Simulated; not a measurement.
Input

```yaml
crystal:
  lattice:
    - [0.0, 3.8197026988, 3.8197026988]
    - [3.8197026988, 0.0, 3.8197026988]
    - [3.8197026988, 3.8197026988, 0.0]
  atoms:
    - { symbol: Yb, position: [0.125, 0.125, 0.125] }
    - { symbol: Yb, position: [0.875, 0.875, 0.875] }
hamiltonian:
  xc: blyp
  pseudopotentials:
    kind: paw
    paw:
      Yb: "pseudopotentials/Yb.paw"
basis:
  ecutwfc: 420
  fft_grid_basis: typed
kpoints:
  mp_grid: { grid: [7, 7, 7], shift: [0, 0, 0] }
magnetization:
  spin_polarized: false
scf:
  occupations: { method: fermi_dirac, width: 0.1 }
relax:
  max_steps: 60
  f_tol: 0.01
  cell: {}
```

Terminal output

```
band count auto-derived: 30 (N_el = 48.0; filled up to band 24; 29 by the electrons, moments and atoms)
Engine: dft, aarch64-unknown-linux-gnu
Pseudopotentials: kind: paw
Pseudopotential: Yb, paw, valence charge 24, recommended cutoff 420 eV (normal) 
Functional definition: BLYP
  parameter beta = 0.0042
  parameter a = 0.04918
  parameter b = 0.132
  parameter c = 0.2533
  parameter d = 0.349
  exchange = b88_x(beta = beta)
  correlation = lyp_c(a = a, b = b, c = c, d = d)
Crystal: 2 atoms, lattice volume = 111.460 Å³
Basis set: ecut = 420 eV, 2109 PW (Γ), exchange–correlation on 80×80×80 points (8 copies of the dense FFT grid, shifted against one another)
Bands: 30, of which v1, the nominal top of the filled ones, is band 24 counted from 1 (23 counted from 0)
Symmetry: 48 space group operations
Space group: Fd-3m (ITA 227), of the structure as read, at distance tolerance 4.8e-5 Å
k-points: 20 of 343
Non-local potential: Yb, projectors of the file, l = 0: 3, l = 1: 2, l = 2: 2, l = 3: 3
PAW form: soft (Blöchl's): semilocal exchange-correlation on the pseudo side does not see the compensation charge
PAW frozen core: Yb, regenerated for the run's functional, and the local potential with it (the file was generated under x = pbe(κ = 0.804, μ = 0.2195149727645171), c = pbe(β = 0.06672455060314922))
PAW one-centre angular grid: Yb, 590 points (default); XC on 64 Gauss nodes
Initial density: superposition of atomic densities (neutral atoms: chi_scale 0, normalization atom), corrected by the library's trained network
Initial wavefunctions: pseudopotential atomic-orbital guess
Functional: x = b88, c = lyp
SCF iter   1: F=—  HF=-27634.656493 eV  |F-HF|=—  |Δ(HF+E_count)|=         —  Δρ=4.68e-3  dr2=6.62e-2  ethr=1.77e-3  ⟨swp⟩=5.2  Hψ=2645  notcnv=0
SCF iter   2: F=—  HF=-27634.618052 eV  |F-HF|=—  |Δ(HF+E_count)|=   3.84e-2  Δρ=3.34e-3  dr2=2.02e-2  ethr=1.38e-4  ⟨swp⟩=2.4  Hψ=1365  notcnv=0
SCF iter   3: F=—  HF=-27634.765098 eV  |F-HF|=—  |Δ(HF+E_count)|=   1.47e-1  Δρ=5.08e-2  dr2=2.39e0  ethr=4.20e-5  ⟨swp⟩=3.0  Hψ=1597  notcnv=0  recentre
SCF iter   4: F=—  HF=-27634.620683 eV  |F-HF|=—  |Δ(HF+E_count)|=   1.44e-1  Δρ=2.67e-3  dr2=6.07e-3  ethr=4.20e-5  ⟨swp⟩=3.0  Hψ=1655  notcnv=0
...
SCF iter   1: F=—  HF=-27635.193234 eV  |F-HF|=—  |Δ(HF+E_count)|=         —  Δρ=1.97e-4  dr2=1.18e-5  ethr=6.89e-7  ⟨swp⟩=3.1  Hψ=3927  notcnv=0
SCF iter   2: F=—  HF=-27635.193836 eV  |F-HF|=—  |Δ(HF+E_count)|=   6.02e-4  Δρ=1.31e-3  dr2=3.03e-3  ethr=2.47e-8  ⟨swp⟩=3.1  Hψ=1602  notcnv=0
SCF iter   3: F=—  HF=-27635.193258 eV  |F-HF|=—  |Δ(HF+E_count)|=   5.78e-4  Δρ=2.08e-4  dr2=1.10e-4  ethr=2.47e-8  ⟨swp⟩=3.0  Hψ=1429  notcnv=0
SCF iter   4: F=—  HF=-27635.193258 eV  |F-HF|=—  |Δ(HF+E_count)|=   3.29e-7  Δρ=1.97e-4  dr2=6.82e-5  ethr=2.47e-8  ⟨swp⟩=2.0  Hψ=977  notcnv=0
SCF iter   5: F=—  HF=-27635.193246 eV  |F-HF|=—  |Δ(HF+E_count)|=   1.21e-5  Δρ=1.37e-5  dr2=3.26e-7  ethr=2.47e-8  ⟨swp⟩=2.0  Hψ=1058  notcnv=0
SCF iter   6: F=—  HF=-27635.193309 eV  |F-HF|=—  |Δ(HF+E_count)|=   6.32e-5  Δρ=4.16e-6  dr2=4.38e-8  ethr=6.78e-10  ⟨swp⟩=2.0  Hψ=910  notcnv=0
SCF iter   7: F=—  HF=-27635.193309 eV  |F-HF|=—  |Δ(HF+E_count)|=   3.77e-9  Δρ=1.19e-6  dr2=3.47e-9  ethr=9.12e-11  ⟨swp⟩=1.1  Hψ=603  notcnv=0
SCF iter   8: F=—  HF=-27635.193309 eV  |F-HF|=—  |Δ(HF+E_count)|=  1.27e-10  Δρ=5.21e-8  dr2=9.66e-12  ethr=1.00e-12  ⟨swp⟩=5.8  Hψ=3826  notcnv=0
SCF iter   9: F=-27635.193309 eV  HF=-27635.193309 eV  |F-HF|=1.82e-11  |Δ(HF+E_count)|=  1.82e-11  Δρ=1.94e-8  dr2=8.09e-13  ethr=1.00e-12  ⟨swp⟩=6.2  Hψ=2932  notcnv=0
SCF 12 converged in 9 iterations: F = -27635.193309 eV  dr2 = 8.09e-13
relax step  12: F+E_penalty+E_count = -27635.19330915 eV  Δ(F+E_penalty+E_count) = -6.948e-3 eV  max|allowed force component| = 5.320e-17 eV/Å  Δτ_max = 0.0000 Å  P = +0.020 GPa  Ω = 197.350 Å³  stress off target by 1.98e-2 GPa  SCF on the basis re-selected at this cell (its energy is not comparable with the rows above)  (9 SCF iters)
basis re-selected at this cell: Δ(F+E_penalty+E_count) = -6.948e-3 eV, ΔP = +0.014 GPa vs the last step (what re-selecting the basis moved, of the pressure what is left beyond the Pulay correction that the steps carried, after the strain that the cell walked since its last selection, with what the two solves' SCF thresholds leave and, on support functions, any second-order correction that the steps lacked; it is no measure of the basis error at this ecutwfc). This SCF's stress stands 1.98e-2 GPa from its target on what of the cell is left free (relax.cell.stress_tol is 5.00e-2 GPa) and its largest allowed force component is 5.32e-17 eV/Å (relax.f_tol is 1.00e-2 eV/Å): within both
SCF converged after 9 iterations
Free energy (F): -27635.193309 eV
Harris-Foulkes:  -27635.193309 eV  (|F-HF|=1.82e-11)
Internal energy: -27635.085053 eV  (E = F + TS)
E sigma→0 (E₀):  -27635.139181 eV
Entropy (-TS):   -0.108256 eV (-54.128 meV/atom)
Fermi energy:    3.056215 eV
--- Per-component energies (eV) ---
  E_band       = -384.273980
  E_kinetic    = 690.041358
  E_local      = -17023.938937  (includes V_loc(G=0)·N_el)
  E_nonlocal   = 1123.950059
  E_hartree    = 7499.670958
  E_xc         = -312.281035
  E_vxc        = -387.282600  (∫ρ·V_xc dr)
  E_paw        = -14778.199368  (= ΣΔE_a)
  E_vpaw       = 213.614098  (= ΣTr[D̂ρ^β])
  E_aug_tail   = 0.000005  (compensation charges beyond the density's cutoff)
  E_ewald      = -4834.360570
  E_core_change = 0.032475  (= ΣΔE_core)
  E_smearing   = -0.108256  (= −TS)
  E_closure    = -0.000000  (closes the sum)
  Σ components = -27635.193309   (vs F -27635.193309, Δ=0.00e0)
--- Forces (eV/Å), atoms counted from 1 ---
  atom   1  Yb    -0.00000000    -0.00000000     0.00000000
  atom   2  Yb     0.00000000     0.00000000    -0.00000000
  max |Σ_I F_I| component: 3.24e-17 eV/Å
--- Stress (GPa, compression-positive) ---
        0.019819       0.000000       0.000000
        0.000000       0.019819       0.000000
        0.000000       0.000000       0.019819
  P = ⅓ Tr σ = 0.0198 GPa (0.198 kbar)
--- Relaxed structure (10 steps of the walk, 10 accepted, 2 SCFs on fresh bases) ---
  F+E_penalty+E_count = -27635.19330915 eV   max|allowed force component| = 5.320e-17 eV/Å   (the final SCF, on the basis selected at the relaxed cell)
  cell:  # Å, volume = 197.3503 Å³
    - [-3.7578377050625264e-34, 4.620999720815897, 4.620999720815897]
    - [4.620999720815897, 1.3056899142315267e-34, 4.620999720815897]
    - [4.620999720815897, 4.620999720815897, -3.5986064982325098e-34]
  atoms:
    - { symbol: Yb, position: [0.125, 0.125, 0.125] }
    - { symbol: Yb, position: [0.8750000000000001, 0.8750000000000001, 0.8750000000000001] }
```

The BLYP relaxation behind this (2 atoms in its input) took 28 s (wall time) on 2 threads (processor not recorded). The program was a development build.
